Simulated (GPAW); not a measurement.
Here is a GPAW 26.7.0 calculation.

run.py

```python
from ase import Atoms
from ase.dft.bandgap import bandgap
from ase.io import write
from ase.units import GPa
from gpaw import GPAW, PW

atoms = Atoms(['Ta', 'O', 'O'],
              cell=[[1.4573077426, 0.8413770175, 4.67847],
                    [-1.4573077426, 0.8413770175, 4.67847],
                    [0.0, -1.682754035, 4.67847]],
              scaled_positions=[[0.5, 0.5, 0.5],
                                [0.75389, 0.75389, 0.75389],
                                [0.24611, 0.24611, 0.24611]],
              pbc=True)

calc = GPAW(mode=PW(800),
            xc='PBE',
            kpts={'size': (10, 10, 10), 'gamma': True},
            occupations={'name': 'fermi-dirac', 'width': 0.05},
            nbands=25,
            convergence={'density': 1e-05, 'energy': 1e-05},
            maxiter=150,
            txt='gpaw.txt')
atoms.calc = calc
energy = atoms.get_potential_energy()
forces = atoms.get_forces()
stress = atoms.get_stress()
calc.write('gs.gpw')
write('result.traj', atoms)
print(f'Energy: {energy:.6f} eV')
print('Forces (eV/A):')
print(forces.round(4))
print('Stress (GPa):', (stress / GPa).round(3))
print('Fermi level:', round(calc.get_fermi_level(), 4), 'eV')
print(f'Gap: {bandgap(calc)[0]:.4f} eV, direct: {bandgap(calc, direct=True)[0]:.4f} eV')
```

Potentials or basis: GPAW PAW data sets (gpaw-data 1.2.1), pw.

The run is started by

```console
$ OMP_NUM_THREADS=1 python run.py
```

(1) Predict the pressure.

(2) Predict the band gap on the k mesh.

(3) What does it give for the largest force?

Results:

(1) 30.4 GPa.

(2) none (metal or under the smearing width).

(3) 1.571 eV/Å.

Caveat: the density grid can change from cell to cell, which puts small steps into energies and stress; an odd number of electrons without spin polarisation forces a metal; a magnetic or distorted state may lie lower; the program warned that so skewed a cell can give wrong results.

Cost: the PBE single point behind this (3 atoms in its input) took 4.7 min on one thread of Arm Neoverse V1. The host was shared with other jobs.
